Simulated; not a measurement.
Computed with an electronic-structure code, DFT PBE, scalar-relativistic, plane waves, PAW. Settings: cutoff 420 eV, Γ-centred meshes spaced at most about 0.3 Å⁻¹, and about 0.25 Å⁻¹ or finer for metals (2π included), Gaussian smearing. No spin polarisation.

These are static total energies at zero pressure.

Two relaxed structures of MoW:

A.

```
Mo W
1.0
     1.58640   -2.24397    0.00000
     1.58640    2.24397    0.00000
     0.00000    0.00000    4.48566
Mo W
1 1
Cartesian
  0.0000 0.0000 0.0000
  1.5864 0.0000 2.2428
```

B.

```
Mo W
1.0
     3.17175    0.00000    0.00000
     0.00000    3.17175    0.00000
     0.00000    0.00000    3.17175
Mo W
1 1
Cartesian
  0.0000 0.0000 0.0000
  1.5859 1.5859 1.5859
```

Task: Which arrangement of the elements on these sites is preferred, and by what margin?

Result: They are level within the accuracy (6 meV/atom apart, with B the lower in these runs). The two share one framework of sites and differ in which element sits where. A has Mo and W ordered on bcc sites, space group Cmmm (No. 65), 16.0 Å³/atom and no gap on its mesh; B has the caesium chloride type, space group Pm-3m (No. 221), 16.0 Å³/atom and no gap. Counting all near atoms (those within 1.25 times the shortest distance at each site; a plus sign parts nearer from farther groups), A and B both have Mo 8+6, W 8+6. Origin: A, reached from a Materials Project cell; B, invented. Shaken at random and relaxed again, B came back. Checks on B: no imaginary mode at Γ (other wave vectors untested).

The k mesh leaves some 4 meV/atom of noise in the energy of each metallic cell. These runs have no spin–orbit coupling, which can matter for W.
